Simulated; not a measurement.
Level of theory: DFT PBE, scalar-relativistic, plane waves, PAW. Cutoff 420 eV, Γ-centred meshes of about 0.25 Å⁻¹ or finer for metals and 0.3 Å⁻¹ for insulators (2π included), Gaussian smearing. No spin polarisation.

Relaxed forms of WBr4Cl2:

Cell 1.

```
W Br Cl
1.0
     5.35777   -6.18828    0.00000
     5.35777    6.18828    0.00000
     0.00000    0.00000    3.57645
W Br Cl
1 4 2
Direct
  0.00000 0.00000 0.00000
  0.17347 0.17347 0.50000
  0.19723 0.80277 0.00000
  0.82653 0.82653 0.50000
  0.80277 0.19723 0.00000
  0.00000 0.50000 0.00000
  0.50000 0.00000 0.00000
```

Cell 2.

```
W Br Cl
1.0
     6.95527    0.00000    0.00000
    -3.23329    6.17183    0.00000
    -3.20988   -2.21863    6.19345
W Br Cl
1 4 2
Direct
  0.42493 0.14001 0.97745
  0.85392 0.21003 0.20403
  0.27664 0.91459 0.18818
  0.55603 0.49445 0.22551
  0.56719 0.36143 0.76221
  0.29956 0.80808 0.74339
  0.02173 0.07140 0.76422
```

Cell 3.

```
W Br Cl
1.0
    -3.62007    3.62007    6.35606
     3.62007   -3.62007    6.35606
     3.62007    3.62007   -6.35606
W Br Cl
1 4 2
Direct
  0.00000 0.00000 0.00000
  0.28951 0.28951 0.36096
  0.71049 0.07145 0.00000
  0.92855 0.92855 0.63904
  0.07145 0.71049 0.00000
  0.75000 0.25000 0.50000
  0.25000 0.75000 0.50000
```

Q: How do gap and energy differ between these forms?

A: Gaps on the mesh: 1.27 eV for cell 2, 0.45 eV for cell 3, none for cell 1. Lowest in energy is cell 2; cell 3 lies 386 meV/atom higher and cell 1 lies 453 meV/atom higher. The lowest form also has the widest gap. Counting Br or Cl atoms around W (for each partner element, those within 1.25 times its shortest distance or 1.15 times the sum of covalent radii, where it is the nearest in units of that sum or under 1.3): cell 1 (Cmmm, 33.9 Å³/atom) has W 6; cell 2 (P1, 38.0 Å³/atom) has W 6; cell 3 (I-42m, 47.6 Å³/atom) has W 4.

Gaps are read on each cell's k mesh and can be smaller between its points; Kohn–Sham gaps at this level usually fall short of measured ones, and a small gap can close altogether. No dispersion correction is applied, so the spacing and binding between layers, chains or molecules are poorly described (P1, I-42m), and this can change margins and order among such cells. Spin–orbit coupling, which can matter for W, is left out. A magnetic state wasn't ruled out in cells without spin, among them Cmmm. With atoms moved at random, cell 2 came back. Cell 1 and cell 3 had no clear such test and can be saddle points. Some structure types and database cells were kept out of the candidates from the start, so a known form may be missing.

Cost: 3 of the runs behind this (PBE cell relaxation; inputs of 7 atoms) took 58 s to 2.8 min of wall time each, on 1 to 4 threads of Arm Neoverse V1. Launch command of the longest: `dft run input.yaml --threads 1 --pin off --max-ram 2560MiB --backend cpu --events-out ev --progress --plain --runs-dir out`. The hosts were shared, so the times are rough. The program was a development build.
